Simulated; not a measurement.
## Slab of fcc Al (110), 3 layers

The slab is cut from the fcc crystal, the stable phase, as relaxed on PAW files (16.50 Å³/atom), with 16 Å of vacuum and a dipole correction:

```
Al
1.0
     2.85749    0.00000    0.00000
     0.00000    4.04109    0.00000
     0.00000    0.00000   18.85750
Al
3
Direct
  0.00000 0.00000 0.42423
  0.50000 0.50000 0.50000
  0.00000 0.00000 0.57577
```

Level of theory: DFT with PBE, scalar-relativistic, in the program; a Γ-centred 13×9×1 k mesh, Fermi–Dirac smearing of 0.08 eV, no spin polarisation. LAPW: all electrons, basis error target 1 meV/atom; PAW: frozen-core files, cutoff 420 eV.

The bulk energy comes from a cell in the slab's orientation on a 13×9×13 mesh. The surface energy is (E(slab) − N·E(bulk))/2A at zero smearing, the mean of both faces; thin slabs carry quantum-size effects.

Problem. As cut, the LAPW slab lies 1.398 eV above 3 atoms of bulk. What surface energy is that?

Solution. Over two faces of 11.55 Å² it is 60.5 meV/Å², and times 16.02 J/m² per eV/Å² that gives γ = 0.970 J/m².

Problem. What do relaxation and the other method give, and what work function comes out?

Solution. 

| method | γ as cut (J/m²) | γ relaxed (J/m²) | Φ as cut (eV) | Φ relaxed (eV) |
| --- | --- | --- | --- | --- |
| LAPW | 0.970 | 0.970 | 4.27 | 4.28 |
| PAW | 0.971 | 0.971 | 4.27 | 4.28 |

Problem. How do the spacings between the planes relax?

Solution. From the bottom face up: d12 -0.4 % of 1.429 Å, d23 -0.4 % of 1.429 Å.

Problem. What changes if the vacuum is set to 7 Å?

Solution. LAPW then gives: no gap, work function 4.25 eV; PAW: no gap, work function 4.24 (top) and 4.28 (bottom) eV. The program warns that the vacuum is too thin.

Problem. What changes if the images along the normal are cut off in place of the dipole correction?

Solution. LAPW then gives: no gap, work function 4.28 eV; PAW: no gap, work function 4.28 eV.

Problem. A 2p core hole is made on one atom of each kind in every 1×1 cell (PAW hole dataset, neutral cell, valence without spin). What does it cost by layer?

Solution. layer 1 72.89 eV, layer 2 72.93 eV. Shifts between layers mean more than the absolute values, and a whole layer of holes screens otherwise than one hole.

Problem. In the relaxed 1×1 cell, replace the outer, then the middle Al by Si, which changes a whole layer. What shift does this Z+1 picture give?

Solution. E(outer) − E(middle) = -0.10 eV by LAPW and -0.10 eV by PAW; a positive value puts the surface line at higher binding energy.

Cost: 15 timed runs behind this (inputs of 2 to 3 atoms) needed 1.3 to 17 s of wall time each (median 6.7 s), on one thread of Intel Xeon 6975P-C (Granite Rapids). Launch command: `dft run input.yaml --threads 1 --pin off --max-ram 3584MiB --backend cpu --events-out ev --progress --plain --runs-dir out`. The hosts were shared with other jobs. The program was a development build.
